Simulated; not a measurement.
Theory: DFT PBE, scalar-relativistic, plane waves, PAW. Each cell gets a short relaxation within its symmetry: 420 eV, a coarse mesh through Γ, smearing of 0.2 eV, at most 16 steps to 0.08 eV/Å and 0.8 GPa. No spin polarisation. Energies are free energies per atom, good to about 0.1 eV/atom between metallic cells, end volumes are rough, and groups of ends are read at 0.1 Å.

Two unrelaxed guesses for Al₅Cu₃:

A.

```
CELL_PARAMETERS angstrom
5.80983 0.00000 0.00000
-2.90491 5.03146 0.00000
0.00000 0.00000 4.13414
ATOMIC_POSITIONS crystal
Al 0.50000 0.00000 0.50000
Al 0.00000 0.50000 0.50000
Al 0.50000 0.50000 0.50000
Al 0.33333 0.66667 0.00000
Al 0.66667 0.33333 0.00000
Cu 0.33333 0.66667 0.50000
Cu 0.66667 0.33333 0.50000
Cu 0.00000 0.00000 0.50000
```

B.

```
CELL_PARAMETERS angstrom
6.16535 0.00000 0.00000
-3.08268 5.33935 0.00000
0.00000 0.00000 3.81408
ATOMIC_POSITIONS crystal
Al 0.66667 0.33333 0.00000
Al 0.33333 0.66667 0.00000
Al 0.00000 0.26851 0.00000
Al 0.26851 0.00000 0.00000
Al 0.73149 0.73149 0.00000
Cu 0.00000 0.64277 0.50000
Cu 0.35723 0.35723 0.50000
Cu 0.64277 0.00000 0.50000
```

Task: Does the order of the two change on relaxation?

Result: As given, B is lower by 3.10 eV/atom. Relaxed, B is lower by 0.88 eV/atom, so the order holds. A goes from P6/mmm at 15.1 Å³/atom to P6/mmm at 29.4 Å³/atom and gains 2.76 eV/atom. B goes from P-62m at 15.7 Å³/atom to P-62m at 14.8 Å³/atom and gains 0.54 eV/atom. The closest pair in A goes from Al–Cu at 1.68 Å to Al–Cu at 2.24 Å. The closest pair in B goes from Al–Al at 2.28 Å to Al–Al and Cu–Cu at 2.63 Å. At the end: counting all near atoms (those within 1.25 times the shortest distance at each site; a plus sign parts nearer from farther groups; a slash parts the counts of unlike sites), A has Al 2, Cu 5/6+8 and B has Al 11/12, Cu 10+2.

Timing: of two of the runs behind this (PBE cell relaxation; inputs of 8 atoms), the shorter took 59 s of wall time and the longer 72 s, on one thread of Arm Neoverse V2. Launch command: `dft run input.yaml --threads 1 --pin off --max-ram 2560MiB --backend cpu --events-out ev --progress --plain --runs-dir out`. The hosts were shared with other jobs. The program was a development build.
